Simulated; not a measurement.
# Strain and the gap of ZrO2 (2H monolayer)

ZrO2 as a 2H monolayer, relaxed with r2SCAN. In-plane lattice: a = 3.131 Å, b = 3.131 Å, γ = 120.0°; thickness between the outer nuclei 2.31 Å. Around Zr lie 6 O at 2.15 Å; around O lie 3 Zr at 2.15 Å.

The axes x, y and z are those of this cell:
```
Zr O
1.0
     3.13090    0.00000    0.00000
    -1.56545    2.71144    0.00000
     0.00000    0.00000   29.69126
Zr O
1 2
Direct
  0.33333 0.66667 0.30312
  0.66667 0.33333 0.34205
  0.66667 0.33333 0.26419
```
Two periodic directions, a and b.

Unstrained: With PBE the valence top lies at k = (0.156, 0.161, 0) and the conduction bottom at Γ–K (0.80 of the way from Γ), 1.721 eV higher; the smallest vertical gap, at Γ–K (0.70 of the way from Γ), is 1.838 eV. The r2SCAN gap is indirect, 2.129 eV (k = (0.156, 0.161, 0) to Γ–K (0.80 of the way from Γ)), below the direct gap of 2.259 eV at Γ–K (0.70 of the way from Γ). HSE06 gives an indirect gap of 3.153 eV, from k = (0.156, 0.161, 0) to Γ–K (0.80 of the way from Γ); the least direct gap is 3.301 eV at Γ–K (0.70 of the way from Γ). Meshes: PBE 12×12×1, r2SCAN 12×12×1, HSE06 6×6×1. Strains are changes of length per length. After each strain the atoms were relaxed again with r2SCAN within the symmetry that the strain leaves, so tilts or polar shifts that break it weren't tested; points keep the names that they have in the unstrained zone. No spin polarisation. The prototype was imposed, so other structures may be more stable.

Changes of the least gap in eV (an overlap counts as a negative gap):
```
                 strain  area change (%)  space group     PBE  r2SCAN   HSE06  energy rise, r2SCAN (meV/atom)
in-plane biaxial +5.0 %            +10.2            –  -0.448  -0.480  -0.482                           100.5
in-plane biaxial -5.0 %             -9.8            –  +0.279  +0.292  +0.268                           119.0
uniaxial +1.0 % along x             +1.0            –  -0.042  -0.046  -0.045                             1.5
uniaxial +1.0 % along y             +1.0            –  -0.042  -0.046  -0.045                             1.5
```

In-plane biaxial +5.0 %. HSE06: the gap goes from 3.153 to 2.671 eV (-0.482 eV); the edges go from (0.156, 0.161, 0) → Γ–K (0.80) to (0.156, 1/6, 0) → K. Stress change with r2SCAN, compression positive: xx -10.32, yy -10.32 N/m.

In-plane biaxial -5.0 %. HSE06: the gap goes from 3.153 to 3.421 eV (+0.268 eV); the edges go from (0.156, 0.161, 0) → Γ–K (0.80) to Γ–K (0.47) → Γ–K (0.70). Stress change with r2SCAN, compression positive: xx +14.74, yy +14.74 N/m.

Uniaxial +1.0 % along x, other directions held. HSE06: the gap goes from 3.153 to 3.108 eV (-0.045 eV); the edges go from (0.156, 0.161, 0) → Γ–K (0.80) to (0.156, 1/6, 0) → Γ–K (0.81). Stress change with r2SCAN, compression positive: xx -1.62, yy -0.81 N/m.

Uniaxial +1.0 % along y, other directions held. HSE06: the gap goes from 3.153 to 3.108 eV (-0.045 eV); the edges go from (0.156, 0.161, 0) → Γ–K (0.80) to (0.323, -1/6, 0) → (0.266, 0.276, 0). Stress change with r2SCAN, compression positive: xx -0.80, yy -1.63 N/m.

Where an edge lies off the special points, it is a point of the mesh or the k point where a search put PBE's edge or least direct gap, reused for the other functionals, whose own edges may lie a little apart.

Coordinates of k points refer to the reciprocal vectors of the primitive cell of the runs.

The meshes of the hybrids are coarse, so their gaps aren't converged to the digits shown.

For some runs the program warns that the potential is rough where the density is thin, which bears on empty states near the vacuum.

Wall-clock times with 3 atoms in the input: PBE single point (5 runs), 2.5 to 5.5 s each; r2SCAN single point (5 runs), 6.5 to 13 s each; HSE06 single point (5 runs), 48 to 88 s each. They ran on 4 threads of Arm Neoverse V2. Launch command: `dft run input.yaml --threads 4 --pin off --max-ram 5529MiB --backend cpu --events-out ev --progress --plain --runs-dir out`. This isn't a like-for-like benchmark. The hosts were shared, and the program was a development build.
